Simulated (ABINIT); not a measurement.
# InBSe2: single point with PBEsol

InBSe2:

```
In B Se
1.0
     3.97386    0.00000    0.00000
     0.00000    3.97386    0.00000
     0.00000    0.00000    5.59019
In B Se
1 1 2
Direct
  0.50000 0.50000 0.50000
  0.00000 0.00000 0.00000
  0.00000 0.50000 0.21884
  0.50000 0.00000 0.78116
```

The cell was built by a generator and needn't be a form met in nature.

The cell isn't the ideal one: cell squeezed.

| Quantity | Value |
| --- | --- |
| Program | ABINIT 10.8.3 (patched build) |
| Task | single point |
| Functional | PBEsol |
| Potentials or basis | PseudoDojo NC SR PBEsol v0.4 stringent |
| Cutoff | 1306 eV |
| k mesh | 5 × 5 × 4 |
| Occupations | fermi-dirac, width 0.05 eV |
| Spin | no spin polarisation |

```json
{
  "Pressure": "3.7 GPa",
  "Largest force": "2.263 eV/Å",
  "Band gap on the k mesh": "none (metal or under the smearing width)",
  "Valence electrons inside the program's atomic spheres": "In 17.89; B 2.00; Se 21.22"
}
```

Forces on the atoms (eV/Å):
```
In   0.000  0.000  0.000
B    0.000  0.000  0.000
Se   0.000  0.000 -2.263
Se   0.000  0.000  2.263
```

Stress tensor (GPa, compression positive):
```
3.26 0.00 0.00
0.00 3.26 0.00
0.00 0.00 4.63
```

Levels at points of the mesh, in eV from the Fermi level:
| k point | band 33 | band 34 | band 35 | band 36 | band 37 | band 38 | band 39 | band 40 |
| --- | --- | --- | --- | --- | --- | --- | --- | --- |
| (0.00, 0.00, 0.00) | -3.13 | -2.97 | -2.97 | -2.75 | -0.65 | -0.30 | 1.51 | 1.51 |
| (0.00, 0.00, 0.50) | -4.88 | -3.97 | -3.97 | -0.76 | -0.40 | 1.01 | 1.09 | 3.00 |

Run time: 4.9 min on 1 thread of AMD EPYC 7R43 64-Core Processor (Zen 3), with other jobs on the host, peak memory 0.2 GiB.
